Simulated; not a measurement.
Method: PBE, scalar-relativistic; collinear spin; PAW, 420 eV, 10×10×10 k-mesh, Gaussian smearing of 0.05 eV; PAW files: the program's generated set soft_2.

A crystal of composition CsXS2, relaxed at this level of theory, gives this pattern between 10° and 80°.

Cu Kα1 powder pattern (kinematic, no thermal factors).
| 2θ (°) | relative intensity |
| --- | --- |
| 10.76 | 27 |
| 21.62 | 38 |
| 25.62 | 6 |
| 26.39 | 62 |
| 29.27 | 100 |
| 31.27 | 1 |
| 36.11 | 7 |
| 38.87 | 41 |
| 44.06 | 8 |
| 44.70 | 33 |
| 44.91 | 21 |
| 46.11 | 5 |
| 48.15 | 4 |
| 50.17 | 26 |
| 52.65 | 10 |
| 54.33 | 18 |
| 58.62 | 12 |
| 58.75 | 2 |
| 60.70 | 11 |
| 64.56 | 16 |
| 65.22 | 7 |
| 66.21 | 6 |
| 67.79 | 1 |
| 68.47 | 3 |
| 71.49 | 8 |
| 72.90 | 15 |
| 74.26 | 2 |
| 76.61 | 5 |
| 76.73 | 2 |
| 78.45 | 11 |

Question: Which lattice and cell does the pattern come from?

Answer: Trigonal, space group R-3m (No. 166), a = 4.052 Å, b = 4.052 Å, c = 24.645 Å, α = 90.00°, β = 90.00°, γ = 120.00°. The line positions fix the lattice at most, not the space group, and lines under 1 % of the strongest aren't listed; this is the group of the computed cell.

The calculation on CsXS2, where X is one element, gave:

```
Band gap                                              : zero (metallic)
Density of states at the Fermi level                  : 1.8 states/(eV·atom)
Magnetic state                                        : ferromagnetic (the only order tried)
Site spin moments                                     : X 1.12 μB
Spin moment of the cell                               : 1.76 μB
Bader charges                                         : Cs 0.72; X 1.91; S -1.31 e
f electrons (orthogonalised atomic orbitals)          : X 1.85
Formation energy from the elements (0 K, uncorrected) : -1.45 eV/atom
```

Sites: Cs on 3b, X on 3a, S on 6c.

Question: Which element is X?
A. Th
B. Pa
C. At
D. Fr

Answer: B. X is Pa, so the compound is CsPaS2.

This is a trial structure made by placing the elements on a prototype's sites, so it needn't be the stable form.

These numbers lack spin–orbit coupling. Site moments are of spin, integrated over atomic spheres. No antiparallel order was tried.

Time and hardware: the run behind this (4 atoms in its input, 3 SCF iterations) took 3.7 min on 2 threads (processor not recorded). The program was a development build.
